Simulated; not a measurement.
## CaS (Fm-3m): G0W0 and the treatment of frequencies and band sums

```yaml
crystal:
  lattice:
    - [0.00000, 2.74543, 2.74543]
    - [2.74543, 0.00000, 2.74543]
    - [2.74543, 2.74543, 0.00000]
  atoms:
    - { symbol: Ca, position: [0.00000, 0.00000, 0.00000] }
    - { symbol: S, position: [0.50000, 0.50000, 0.50000] }
```

Held fixed:

| Quantity | Value |
| --- | --- |
| orbitals | PBE |
| datasets | soft PAW set, first generation |
| k mesh | 4×4×4 |
| response cutoff | 200 eV |
| wave cutoff | 420 eV |

The gap is read from Γ to k = (0, -0.5, -0.5), linearised, between the Kohn-Sham band edges among the points solved. ε∞ is the electronic dielectric constant on this mesh. Runs with cut sums weigh the q → 0 term analytically. The completed-sum build treats it its own way, which on a coarse mesh shifts the gap as well.

```csv
treatment,KS gap (eV),G0W0 gap (eV),ε∞
"contour deformation, sums cut at 266 empty bands",2.06,3.79,5.5
"plasmon pole fitted at 16.33i eV, sums cut at 266 empty bands",2.06,3.76,5.5
"contour deformation, 109 empty bands and completed sums (trial build, its own q → 0 term)",2.06,?,?
```

Question: Fill in the row for contour deformation, 109 empty bands and completed sums (trial build, its own q → 0 term).

Answer: G0W0 gap 3.82 eV, ε∞ 5.5.

Soft PAW datasets can miss an all-electron G0W0 gap by more than 5 %. The cell is a model at fixed atoms and needn't be the relaxed known crystal. Points k are given in fractions of the reciprocal vectors. The mesh is coarse, so these are values at the stated settings, not converged ones. Band sums or response are cut, so the gap isn't at its basis limit. The gap is read on the mesh, and the crystal's band edges can lie off it. Meshes this coarse can overestimate the dielectric constant by a tenth and more.
